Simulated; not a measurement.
# Pressure against volume in Cu3B

The structure comes from a generated guess, relaxed at this level; another structure or a mixture of phases may lie lower.

Theory: DFT PBE, scalar-relativistic, plane waves, PAW. Cutoff 420 eV, Γ-centred 18×18×6 mesh (4-atom cell), Gaussian smearing of 0.10 eV, no spin polarisation.

```
CELL_PARAMETERS angstrom
2.59615 0.00000 0.00000
-1.29807 2.24833 0.00000
0.00000 0.00000 7.26350
ATOMIC_POSITIONS crystal
Cu 0.66667 0.33333 0.50000
Cu 0.33333 0.66667 0.20644
Cu 0.33333 0.66667 0.79356
B 0.66667 0.33333 0.00000
```

The cell was set to several volumes, with shape and atoms relaxed at each where symmetry leaves them free. Pressure is positive in compression, and energies count from the lowest row. No row has a gap on its mesh.

| row | V (Å³/atom) | P (GPa) | ΔE (meV/atom) |
| --- | --- | --- | --- |
| 1 | 9.327 | 26.35 | 91.3 |
| 2 | 9.645 | ? | ? |
| 3 | 9.963 | 10.69 | 19.7 |
| 4 | 10.281 | 4.81 | 4.6 |
| 5 | 10.599 | 0.03 | 0.0 |
| 6 | 10.917 | -3.92 | 4.0 |
| 7 | 11.235 | -7.16 | 15.1 |
| 8 | 11.659 | -10.47 | 38.7 |

**Question.** Find B = −V·ΔP/ΔV from rows 4 and 6 and from rows 1 and 3, and from the two its slope B′ and its value B0 at zero pressure.

**Answer.** Rows 4 and 6 give −(10.281 + 10.917)/2 × (-3.92 − (4.81))/(10.917 − 10.281) = 145.5 GPa at a mean pressure of 0.44 GPa. Rows 1 and 3 give −(9.327 + 9.963)/2 × (10.69 − (26.35))/(9.963 − 9.327) = 237.5 GPa at a mean pressure of 18.52 GPa. So B′ = (237.5 − 145.5)/(18.52 − (0.44)) = 5.09 and B0 = 145.5 − 5.09 × (0.44) = 143.3 GPa. A third-order Birch–Murnaghan fit to all the energies gives B0 = 144.6 GPa and B′ = 5.6.

**Question.** Estimate the pressure and energy of row 2.

**Answer.** From row 5, V0 = 10.599 × (1 + (0.03)/143.3) = 10.601 Å³/atom. Murnaghan's form P = (B0/B′)·[(V0/V)^B′ − 1] gives (143.3/5.09) × [(10.601/9.645)^5.09 − 1] = 17.39 GPa; the computed pressure is 17.80 GPa, so the estimate is off by -0.41 GPa. The work of compression from row 3, with the mean of the two pressures, gives ΔE = 19.7 + (17.39 + 10.69)/2 × (9.963 − 9.645)/160.2 × 1000 = 47.6 meV/atom (1 eV/Å³ = 160.2 GPa); the computed value is 47.7 meV/atom.

All volumes keep the k mesh of the relaxed cell. A structure relaxed within its symmetry needn't be a true minimum.

Wall-clock times with 4 atoms in the input, where recorded: PBE cell relaxation (2 runs), 63 s to 4.8 min each; PBE fixed-volume relaxation (7 runs), 1.8 to 4.2 min each. They ran on one thread of Intel Xeon at 2.5 GHz (Skylake/Cascade Lake). Launch command: `dft run input.yaml --threads 1 --pin off --max-ram 2560MiB --backend cpu --events-out ev --progress --plain --runs-dir out`. The times give a sense of scale, and aren't a controlled comparison. The hosts were shared, so the times are rough. The program was a development build.
